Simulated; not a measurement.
6 insulators and semiconductors (one withheld from the table), relaxed with r2SCAN and computed in a PAW code, in order of their electronic dielectric constant. Calculated for a static, non-magnetic cell.

| solid | mean ε∞, r2SCAN | gap, r2SCAN (eV) | gap, HSE06 (eV) | gap, PBE0 (eV) | PBE0 − HSE06 (eV) |
| --- | --- | --- | --- | --- | --- |
| CsH (rocksalt) | 2.9 | 2.68 | 3.26 | 3.97 | +0.71 |
| LiBr (rocksalt) | 3.2 | 5.88 | 6.21 | 6.90 | +0.69 |
| BaHfO3 (cubic perovskite) | 4.3 | 4.19 | 5.18 | 5.93 | +0.75 |
| TlI (CsCl type) | 6.2 | 2.07 | 2.37 | 3.01 | +0.64 |
| InP (zincblende) | 9.7 | 1.03 | 1.36 | 1.96 | +0.60 |

Question: GaN (zincblende) has a = 4.498 Å and an r2SCAN gap of 2.17 eV. Estimate its row.

Answer:

| solid | mean ε∞, r2SCAN | gap, r2SCAN (eV) | gap, HSE06 (eV) | gap, PBE0 (eV) | PBE0 − HSE06 (eV) |
| --- | --- | --- | --- | --- | --- |
| GaN (zincblende) | 5.5 | 2.17 | 3.01 | 3.70 | +0.69 |

HSE06 opens the r2SCAN gap by 0.30 to 0.98 eV; the correlation with 1/ε∞ is 0.13, and six solids can't settle a trend.

Spin-orbit coupling is left out; in compounds of Pb, Bi, Tl or Hg it can lower a gap by up to about 1 eV, split its edges or invert the bands.

The meshes of the hybrids are coarse, so their gaps aren't converged to the digits shown.

For a response run the program warns that the ground state's bands aren't all converged, so ε∞ carries an extra error.

Cost: 46 timed runs behind this (inputs of 2 to 5 atoms) took 0.88 s to 3 min of wall time each (median 11 s), on 2 to 4 threads of various AMD EPYC, Arm Neoverse and Intel Xeon processors (where recorded), plus one NVIDIA H100 GPU for 3 of the runs. Some hosts were shared with other jobs. The program was a development build.
